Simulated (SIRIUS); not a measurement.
## GaF: equation of state with PBE

The system is GaF.

```
Ga F
1.0
     2.88766    0.00000    0.00000
     0.00000    2.88766    0.00000
     0.00000    0.00000    3.91613
Ga F
1 1
Direct
  0.00000 0.00000 0.00000
  0.50000 0.50000 0.50000
```

The cell was built by a generator and needn't be a form met in nature.

- Program: SIRIUS 7.10.0
- Task: equation of state
- Functional: PBE
- Potentials or basis: PseudoDojo 0.4.1 PBE standard (scalar relativistic)
- Cutoff: 1152 eV
- Density cutoff: 4606 eV
- k mesh: 9 × 9 × 7
- Occupations: fermi-dirac, width 0.05 eV
- Spin: no spin polarisation
- Libxc names: ["XC_GGA_X_PBE", "XC_GGA_C_PBE"]
- Radial cutoff for the potentials' integrals: 6.5 bohr

```json
{
  "Equilibrium volume": "14.77 Å³/atom (rough: see the caveat)",
  "Bulk modulus at fixed shape and positions": "48 GPa (rough)"
}
```

Energy against volume, from the lowest point:
| volume (Å³/atom) | energy (meV/atom) |
| --- | --- |
| 15.348 | 0.00 |
| 15.674 | 4.28 |
| 16.001 | 10.10 |
| 16.327 | 17.29 |
| 16.654 | 25.68 |
| 16.981 | 35.14 |
| 17.307 | 45.54 |

All runs of the series together: 7.2 min on 1 thread of Arm Neoverse V1, with other jobs on the host.

Caveat: the minimum lies near or beyond the end of the volumes run; the cell was scaled at fixed shape and fractional positions, which overstates the stiffness of a crystal with free parameters, most of all of layers and chains.
